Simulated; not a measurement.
Free-standing sheet of MgIBr (a trial structure of the 1T type), relaxed with PBE+D3(BJ):

```xyz
3
Lattice="3.9924 0.0000 0.0000 -1.9962 3.4575 0.0000 0.0000 0.0000 32.0000" Properties=species:S:1:pos:R:3 pbc="T T F"
Mg    0.0000    0.0000   16.0955
Br    0.0000    2.3050   17.5463
I     1.9962    1.1525   14.3582
```

Theory: DFT PBE+D3(BJ), scalar-relativistic, plane waves, PAW. Settings: cutoff 420 eV, Γ-centred mesh 9×9×1 on the computed 3-atom cell, Gaussian smearing of 0.02 eV; no spin polarisation. The sheet is isolated along c (Coulomb cut-off).

For this level, the band gap on the sampled k points is 3.57 eV, the least direct gap is 3.57 eV (the gap is direct) and the ionisation potential from the Kohn-Sham band edge is 6.18 eV (top face), 6.12 eV (bottom face). The electron affinity from the Kohn-Sham band edge is 2.61 eV (top face), 2.55 eV (bottom face).

**Question.** What does PBE+D3(BJ) with spin-orbit coupling give at the same atoms (9×9×1 mesh, 420 eV)?

**Answer.** Band gap on the sampled k points 3.21 eV; least direct gap 3.21 eV (the gap is direct); ionisation potential from the Kohn-Sham band edge 5.82 eV (top face), 5.75 eV (bottom face); electron affinity from the Kohn-Sham band edge 2.61 eV (top face), 2.54 eV (bottom face).

Wall times with 3 atoms in the input: PBE+D3(BJ) cell relaxation, 29 s; PBE+D3(BJ) single point with spin-orbit coupling, 3.5 min. They ran on one thread (processor not recorded). The times give a sense of scale, and aren't a controlled comparison. The program was a development build.
